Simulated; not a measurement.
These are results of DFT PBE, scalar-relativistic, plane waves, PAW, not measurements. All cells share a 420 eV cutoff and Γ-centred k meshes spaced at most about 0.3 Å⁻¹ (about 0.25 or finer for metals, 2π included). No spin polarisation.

Temperature and zero-point effects are left out.

Problem. Which of these relaxed structures of MgCd3Te2 is the lowest in energy?
A. Space group P6/mmm (No. 191), hexagonal, a = 7.484 Å, c = 4.227 Å. Around Mg lie 2 Mg at 4.23 Å, 12 Cd at 4.30 Å and 6 Te at 4.32 Å (long against the sum of covalent radii); Cd is surrounded by 4 Te at 3.02 Å, 4 Cd at 3.74 Å, 2 Cd at 4.23 Å and 4 Mg at 4.30 Å; around Te lie 6 Cd at 3.02 Å, 5 Te at 4.23–4.32 Å and 3 Mg at 4.32 Å.
B. Space group R-3m (No. 166), trigonal, a = 5.499 Å, c = 18.740 Å. Mg has 2 Te at 3.08 Å and 6 Cd at 3.18 Å; Cd on a site of symmetry 3m is surrounded by 1 Te at 3.12 Å, 4 Cd at 3.17–3.18 Å and 3 Mg at 3.18 Å; around Cd on a site of symmetry -3m lie 2 Cd at 3.17 Å and 6 Te at 3.18 Å; Te is surrounded by 1 Mg at 3.08 Å, 4 Cd at 3.12–3.18 Å and 3 Te at 3.18 Å.
C. Space group P6/mmm (No. 191), hexagonal, a = 7.388 Å, c = 4.292 Å. Around Mg lie 6 Cd at 3.69 Å and 2 Mg at 4.29 Å; Cd has 4 Te at 3.03 Å, 4 Cd at 3.69 Å, 2 Mg at 3.69 Å and 2 Cd at 4.29 Å; Te is surrounded by 6 Cd at 3.03 Å.
D. Space group R-3m (No. 166), trigonal, a = 5.436 Å, c = 19.932 Å. Mg has 6 Te at 3.33 Å and 6 Cd at 3.67 Å; around Cd lie 4 Cd at 2.72 Å, 4 Te at 3.50 Å and 2 Mg at 3.67 Å; Te has 3 Mg at 3.33 Å, 6 Cd at 3.50 Å and 3 Te at 3.85 Å.

Solution. D. The next of these, B, lies 62 meV/atom higher. Counting Te atoms around Cd and Mg (those within 1.25 times the shortest such distance or 1.15 times the sum of covalent radii, 1.27 where that leaves under three; the shortest distance is added where it exceeds 1.18 times the sum of covalent radii; a slash parts the counts of unlike sites): D has Mg 6 from 3.3 Å, Cd 4 from 3.5 Å; B has Mg 2, Cd 1/6; C has Mg 12 from 4.8 Å, Cd 4; A has Mg 6 from 4.3 Å, Cd 4. All come from invented guesses.

These runs have no spin–orbit coupling, which can matter for Te. Cells relaxed within their symmetry can be saddle points. Some candidate types were left out of the draw beforehand, so a known form may be missing.
